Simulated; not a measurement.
# ThRh₃, a known structure type with other elements, at an estimated volume

```yaml
crystal:
  lattice:
    - [4.11183, 0.00000, 0.00000]
    - [0.00000, 4.11183, 0.00000]
    - [0.00000, 0.00000, 4.11183]
  atoms:
    - { symbol: Th, position: [0.00000, 0.00000, 0.00000] }
    - { symbol: Rh, position: [0.00000, 0.50000, 0.50000] }
    - { symbol: Rh, position: [0.50000, 0.00000, 0.50000] }
    - { symbol: Rh, position: [0.50000, 0.50000, 0.00000] }
```

Level: BLYP, no spin polarisation; 420 eV; 8×8×8 Γ-centred mesh; fermi-dirac occupations (width 0.1 eV); the program, fixed geometry.

Formation energy: -0.71 eV an atom against the elements' usual phases (free molecules for gases, crystals otherwise, with no correction for O₂ or N₂), so it is bound against them; other compounds may still compete. Relaxing would lower it.
Stress: The pressure is 12.7 GPa (compression positive), so with the atoms held at these fractions the cell would first expand.
Charges: Bader charges in e: Th +1.62, Rh -0.54. In the mean Th gives up most and Rh takes most.
Contacts: Th–Rh at 2.91 Å: least valence density 0.32 e/Å³ and ELF 0.21 there. Rh–Rh at 2.91 Å: least valence density 0.27 e/Å³ and ELF 0.28 there. Both are smooth PAW fields, read partly inside the augmentation spheres.
Electronic structure: It is a metal, with about 3.9 states/eV a cell as the mean within 0.25 eV of the Fermi level, mostly Rh d (72 %).

Origin: a known structure type with other elements, at an estimated volume, so it need not be a known compound. Caveats: forces of this functional can be a tenth off on these datasets.

Time and hardware: the run behind this (4 atoms in its input) took 19 s on 2 threads (processor not recorded). The program was a development build.
